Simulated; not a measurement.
Trial structure of Ge₂Cl, not yet relaxed:

```
Ge Cl
1.0
     3.38004    0.00000    0.00000
    -1.69002    2.92720    0.00000
     0.00000    0.00000   11.69700
Ge Cl
4 2
Cartesian
  0.0000 1.9515 0.0000
  0.0000 0.0000 2.6085
  1.6900 0.9757 5.8485
  0.0000 0.0000 8.4570
  1.6900 0.9757 1.3043
  0.0000 1.9515 7.1528
```

Level of theory: DFT PBE+D3(BJ), scalar-relativistic, plane waves, PAW. Settings: cutoff 420 eV, Γ-centred mesh 6×6×2 on the computed 6-atom cell, Gaussian smearing of 0.10 eV; no spin polarisation.

The zero of energy is the elements' standard structures at the same level (Cl₂ as a molecule); no fitted shifts are applied.

Question: How far from equilibrium is it?

Answer: The pressure is 26.1 GPa (the mean over three directions, positive in compression), the largest force is 5.04 eV/Å, and the energy is +1.41 eV/atom against the elements. The shortest distance is 2.35 Å.

Question: How much does it gain on relaxing, and where does it end?

Answer: Relaxing gains about 1.4 eV/atom (the start's value is from the coarse mesh, so the gain is rough) in 16 ionic steps and ends at −0.03 eV/atom on the finer mesh. The symmetry stays P6_3mc (No. 186). The volume per atom grows by 7.7 %, from 19.3 to 20.8 Å³. The shortest distance goes from 2.35 Å (Ge–Cl) to 2.89 Å (Ge–Cl). The ratio c/a of the conventional cell changes by a factor of 1.19. Conventional cell: a = 3.273 Å, c = 13.434 Å. Ge on its first site is surrounded by 3 Cl at 2.89 Å, 3 Ge at 2.97 Å and 6 Ge at 3.27 Å; Ge on its second site has 3 Cl at 2.92 Å, 3 Ge at 2.97 Å and 6 Ge at 3.27 Å; Cl is surrounded by 6 Ge at 2.89–2.92 Å and 6 Cl at 3.27 Å.

The last run used a 12×12×4 mesh (in the run's order of axes) for its 6-atom cell and Gaussian smearing of 0.10 eV. For metals, differences of a few meV/atom aren't resolved. The relaxation can't lower the symmetry of the start. A structure relaxed within its symmetry needn't be a true minimum.

Wall-clock times with 6 atoms in the input, where recorded: PBE+D3(BJ) single point, 15 s; PBE+D3(BJ) cell relaxation (2 runs), 2.6 to 9.4 min each. They ran on one thread of Intel Xeon at 2.5 GHz (Skylake/Cascade Lake). Launch command: `dft run input.yaml --threads 1 --pin off --max-ram 2560MiB --backend cpu --events-out ev --progress --plain --runs-dir out`. This isn't a like-for-like benchmark. The hosts were shared, so the times are rough. The program was a development build.
